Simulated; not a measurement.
This In2GaAs3 structure is the end of a relaxation. The cell was found from a structure generator's guess, not taken from experiment.

The calculation used DFT PBE, scalar-relativistic, plane waves, PAW. Cutoff 420 eV, Γ-centred mesh, Gaussian smearing, no spin polarisation.

```
In Ga As
1.0
     6.38767   -3.68889    0.00000
     6.38767    3.68889    0.00000
     0.00000    0.00000    6.99641
In Ga As
4 2 6
Cartesian
  4.2942 1.2466 3.4990
  8.4811 1.2466 3.4990
  4.2942 -1.2466 0.0008
  8.4811 -1.2466 0.0008
  6.3877 -2.5024 3.4875
  6.3877 2.5024 6.9857
  4.3667 1.2974 6.1759
  6.3877 -2.5843 6.0021
  8.4086 1.2974 6.1759
  4.3667 -1.2974 2.6777
  6.3877 2.5843 2.5039
  8.4086 -1.2974 2.6777
```

The zero of energy is the elements' standard structures at the same level; no fitted shifts are applied.

Task: Find its symmetry and describe it.

Result: Cmc2_1 (No. 36), with In and Ga ordered on wurtzite sites. Conventional cell: a = 12.775 Å, b = 7.378 Å, c = 6.996 Å. In has 4 As at 2.67–2.68 Å; Ga has 4 As at 2.49–2.52 Å; around As on a site of symmetry 1 lie 1 Ga at 2.49 Å and 3 In at 2.67–2.68 Å; around As on a site of symmetry m lie 2 Ga at 2.49–2.52 Å and 2 In at 2.68 Å.

Task: How far does it lie from the elements in energy?

Result: −0.27 eV/atom. A negative formation energy is needed for stability but isn't enough: competing phases decide.

Task: Is it a metal?

Result: There is no gap on the 6×6×6 mesh, but valence and conduction bands meet within 0.015 eV, so at this level it has a zero gap rather than a metal's Fermi surface.

The last run used a 6×6×6 mesh for its 12-atom cell and Gaussian smearing of 0.10 eV. The zero gap may come from the functional, which often closes small gaps. The reference form of As is held partly by dispersion forces, which this level lacks. A structure relaxed within its symmetry needn't be a true minimum.

Wall-clock times with 12 atoms in the input, where recorded: PBE single point, 9.5 s; PBE cell relaxation (2 runs), 58 s to 4.5 min each. They ran on 4 threads of Arm Neoverse V1. Launch command: `dft run input.yaml --threads 4 --pin off --max-ram 8192MiB --backend cpu --events-out ev --progress --plain --runs-dir out`. The times give a sense of scale, and aren't a controlled comparison. The hosts were shared, and the program was a development build.
